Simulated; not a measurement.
**RbBr: a single-point run**

Aim: a sound single-point run of RbBr. The structure is shown as the input types it.

Method: density functional or hybrid calculation with the settings of its input, plane waves (as first typed).

3 further runs of the same task are left out: 1 for a known fault of the program, 2 that didn't finish.

**1. The system as given**

Symmetry: Fm-3m, No. 225, cubic system. The conventional cell has a = 6.922 Å, b = 6.922 Å, c = 6.922 Å, α = 90.00°, β = 90.00°, γ = 90.00°. Around Rb (site symmetry m-3m) lie 6 Br at 3.46 Å. Around Br (site symmetry m-3m) lie 6 Rb at 3.46 Å.

As a file:

```cif
data_structure
_symmetry_space_group_name_H-M 'Fm-3m'
_symmetry_Int_Tables_number 225
_cell_length_a 6.9217
_cell_length_b 6.9217
_cell_length_c 6.9217
_cell_angle_alpha 90.000
_cell_angle_beta 90.000
_cell_angle_gamma 90.000
_cell_volume 331.61
loop_
_atom_site_label
_atom_site_type_symbol
_atom_site_symmetry_multiplicity
_atom_site_Wyckoff_symbol
_atom_site_fract_x
_atom_site_fract_y
_atom_site_fract_z
_atom_site_occupancy
Rb1 Rb 4 a 0.00000 0.00000 0.00000 1
Br1 Br 4 b 0.50000 0.00000 0.00000 1
```

**2. Running it**

The input, input.yaml:

```yaml
crystal:
  lattice:
    - [0.0, 3.4608260907, 3.4608260907]
    - [3.4608260907, 0.0, 3.4608260907]
    - [3.4608260907, 3.4608260907, 0.0]
  atoms:
    - { symbol: Rb, position: [0.0, 0.0, 0.0] }
    - { symbol: Br, position: [0.5, 0.5, 0.5] }
kpoints:
  mp_grid: { grid: [4, 4, 4] }
hamiltonian:
  xc: pbe
scf:
  occupations: { method: fixed }
  n_extra_bands: 4
  mixing: { beta: 0.005 }
  max_iter: 66
output:
  forces: true
  stress: true
  eigenvalues: true
```

On the command line:

```console
$ dft run input.yaml --threads 4 --pin off --max-ram 3686MiB --backend cpu --events-out ev --progress --plain --runs-dir out
```

Q: Will this input give a usable result? If not, why, and what should change?

The program finished normally. Convergence says nothing about whether the input makes sense.

Look at the input: scf.mixing.beta is 0.005. What could go wrong: mixing too weak. Here it converged all the same; such a setting changes the road, not the converged state.

The test: delete scf.mixing.beta (the default then holds).

Time and hardware: of two timed runs behind this (inputs of 2 atoms), the shorter took 1.3 s of wall time and the longer 1.9 s, on 4 threads (processor not recorded). For example: PBE single point, 1.3 s. The program was a development build.
